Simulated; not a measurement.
**A trial form of Be3GeF2**

Method: DFT PBE, scalar-relativistic, plane waves, PAW. Cutoff 420 eV, Gaussian smearing, Γ-centred meshes. Cell and atoms relax first on a coarse mesh and then on a finer one. In between, the cell is made exact in the group found at 0.06 Å. In metals the finer mesh still leaves noise of several meV/atom or more. The steps can't lower the symmetry of their start. No spin polarisation.

The guess for Be3GeF2 was made by a generator: random cell by space group and Wyckoff sites (P4/mmm, No. 123). Lengths were set from tabulated atomic sizes, so they are only a guess.

```cif
data_structure
_symmetry_space_group_name_H-M 'P4/mmm'
_symmetry_Int_Tables_number 123
_cell_length_a 3.5616
_cell_length_b 3.5616
_cell_length_c 5.0108
_cell_angle_alpha 90.000
_cell_angle_beta 90.000
_cell_angle_gamma 90.000
_cell_volume 63.56
loop_
_atom_site_label
_atom_site_type_symbol
_atom_site_symmetry_multiplicity
_atom_site_Wyckoff_symbol
_atom_site_fract_x
_atom_site_fract_y
_atom_site_fract_z
_atom_site_occupancy
Be1 Be 2 e 0.00000 0.50000 0.50000 1
Be2 Be 1 c 0.50000 0.50000 0.00000 1
Ge1 Ge 1 a 0.00000 0.00000 0.00000 1
F1 F 2 h 0.50000 0.50000 0.73946 1
```

Formation energies are uncorrected and refer to the elements' standard structures at the same level (F₂ as a molecule).

Task: Which structure results?

Result: The symmetry stays P4/mmm (No. 123). The volume per atom grows by 63.4 %, from 10.6 to 17.3 Å³. The shortest distance goes from 1.31 Å (Be–F) to 1.93 Å (Be–F). The ratio c/a of the conventional cell changes by a factor of 2.42. The energy falls by about 0.68 eV/atom (the start's value is from the coarse mesh). The end is written in a standard setting, so origin, axes and order of atoms can differ from the start's. Conventional cell: a = 3.125 Å, c = 10.638 Å. Be on a site of symmetry mmm is surrounded by 4 F at 1.93 Å and 4 Be at 2.21 Å; around Be on a site of symmetry 4/mmm lie 4 Ge at 2.21 Å; around Ge lie 4 Be at 2.21 Å; F is surrounded by 4 Be at 1.93 Å and 1 F at 2.27 Å.

```xyz
6
Lattice="3.1249 0.0000 0.0000 0.0000 3.1249 0.0000 0.0000 0.0000 10.6383" Properties=species:S:1:pos:R:3 pbc="T T T"
Be    0.0000    1.5624    5.3191
Be    1.5624    0.0000    5.3191
Be    1.5624    1.5624    0.0000
Ge    0.0000    0.0000    0.0000
F     1.5624    1.5624    6.4518
F     1.5624    1.5624    4.1865
```

Task: Give its energy and gap.

Result: The formation energy is −0.55 eV/atom and the gap on the 12×12×4 mesh of the 6-atom cell is 0 eV (a metal).

The last run used Gaussian smearing of 0.10 eV. Weakly bound directions are ill-defined at this level, which has no dispersion term. A structure relaxed within its symmetry needn't be a true minimum. In all, the 4 runs took 11 min on 1 thread of Arm Neoverse N1 (shared host). Another cell of Be3GeF2 relaxed alike, in P-3m1, lies 214 meV/atom lower, so this cell isn't the stable form at this level.
